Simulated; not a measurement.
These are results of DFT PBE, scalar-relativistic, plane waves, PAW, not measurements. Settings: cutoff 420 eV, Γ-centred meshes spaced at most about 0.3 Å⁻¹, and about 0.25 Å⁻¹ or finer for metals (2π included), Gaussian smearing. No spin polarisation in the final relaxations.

These are static total energies at zero pressure.

Compare these two cells of SnSbS2, each relaxed at this level.

A.

```yaml
crystal:
  lattice:
    - [4.11290, 0.00000, 0.00000]
    - [0.00000, 4.11290, 0.00000]
    - [0.00000, 0.00000, 5.82890]
  atoms:
    - { symbol: Sn, position: [0.00000, 0.00000, 0.50000] }
    - { symbol: Sb, position: [0.50000, 0.50000, 0.00000] }
    - { symbol: S, position: [0.00000, 0.00000, 0.00000] }
    - { symbol: S, position: [0.50000, 0.50000, 0.50000] }
```

B.

```yaml
crystal:
  lattice:
    - [1.90497, 1.09984, 7.61029]
    - [-1.90497, 1.09984, 7.61029]
    - [0.00000, -2.19967, 7.61029]
  atoms:
    - { symbol: Sn, position: [0.00000, 0.00000, 0.00000] }
    - { symbol: Sb, position: [0.50000, 0.50000, 0.50000] }
    - { symbol: S, position: [0.75399, 0.75399, 0.75399] }
    - { symbol: S, position: [0.24601, 0.24601, 0.24601] }
```

Problem. Which form is favoured at zero pressure, and by what margin per atom?

Solution. They are level within the accuracy (4 meV/atom apart, with A the lower in these runs). A has Sn and Sb ordered on rock salt sites, space group P4/mmm (No. 123), 24.7 Å³/atom and no gap on its mesh; B has Sn and Sb ordered on rock salt sites, space group R-3m (No. 166), 23.9 Å³/atom and no gap. Counting S or Sb atoms around Sn (for each partner element, those within 1.25 times its shortest distance or 1.15 times the sum of covalent radii, where it is the nearest in units of that sum or under 1.3; the shortest distance is added where it exceeds 1.18 times the sum of covalent radii), A has Sn 6 from 2.9 Å and B has Sn 6 from 3.0 Å. In A, Sn is surrounded by 6 S at 2.91 Å; Sb has 6 S at 2.91 Å; S on its first site has 4 Sb at 2.91 Å and 2 Sn at 2.91 Å; 1 more site not described. In B, Sn has 6 S at 2.97 Å; Sb is surrounded by 6 S at 2.85 Å; S is surrounded by 3 Sb at 2.85 Å and 3 Sn at 2.97 Å. Both come from invented guesses.

The k mesh leaves some 4 meV/atom of noise in the energy of each metallic cell. These runs have no spin–orbit coupling, which can matter for Sb. In P4/mmm, R-3m an odd number of electrons in the primitive cell allows no gap without spin; a larger cell or a magnetic state could open one. Cells relaxed within their symmetry can be saddle points.

Time and hardware: of two of the runs behind this (PBE cell relaxation; inputs of 4 atoms), the shorter took 91 s of wall time and the longer 3.1 min, on one thread of Arm Neoverse V2. Launch command: `dft run input.yaml --threads 1 --pin off --max-ram 2560MiB --backend cpu --events-out ev --progress --plain --runs-dir out`. The hosts were shared, so the times are rough. The program was a development build.
